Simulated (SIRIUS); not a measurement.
Here is a SIRIUS 7.10.0 calculation.

Contents of sirius.json:

```json
{
  "control": {
    "processing_unit": "cpu",
    "verbosity": 2,
    "num_bands_to_print": 11,
    "print_forces": true,
    "print_stress": true
  },
  "parameters": {
    "electronic_structure_method": "pseudopotential",
    "xc_functionals": ["XC_GGA_X_SG4", "XC_GGA_C_SG4"],
    "gk_cutoff": 7.7,
    "pw_cutoff": 15.4,
    "ngridk": [8, 8, 8],
    "shiftk": [0, 0, 0],
    "smearing": "fermi_dirac",
    "smearing_width": 0.0018374661,
    "num_bands": 11,
    "num_mag_dims": 0,
    "num_dft_iter": 100,
    "energy_tol": 1e-08,
    "density_tol": 1e-06
  },
  "iterative_solver": {
    "type": "davidson",
    "min_tolerance": 1e-09,
    "tolerance_scale": [0.1, 0.25]
  },
  "mixer": {
    "type": "anderson",
    "beta": 0.7,
    "max_history": 8
  },
  "settings": {
    "tol_ne": 1e-10,
    "pseudo_grid_cutoff": 6.5
  },
  "unit_cell": {
    "lattice_vectors": [
      [0.0, 5.383139525489, 5.383139525489],
      [5.383139525489, 0.0, 5.383139525489],
      [5.383139525489, 5.383139525489, 0.0]
    ],
    "atom_coordinate_units": "lattice",
    "atom_types": ["Al", "Cl"],
    "atom_files": {
      "Cl": "Cl.json",
      "Al": "Al.json"
    },
    "atoms": {
      "Al": [
        [0.5, 0.5, 0.5]
      ],
      "Cl": [
        [0.0, 0.0, 0.0]
      ]
    }
  }
}
```

Potentials or basis: PseudoDojo 0.4.1 PBE standard (scalar relativistic).

Run with:

```sh
$ upf_to_json Cl.upf
$ upf_to_json Al.upf
$ OMP_NUM_THREADS=1 sirius.scf --input=sirius.json --output=out.json --task=0
```

**Question.** Estimate the band gap on the k mesh.

**Answer.** 0.73 eV.

**Question.** What does it give for the pressure?

**Answer.** 2.6 GPa.

Caveat: the potentials were made for a functional far from this one; the potentials were made for another functional, which shifts forces and pressure. A k mesh can miss the band edges.

Run time: the SG4 single point behind this (2 atoms in its input) took 15 s of wall time on one thread of Arm Neoverse V2. The host was shared, so the time is rough.
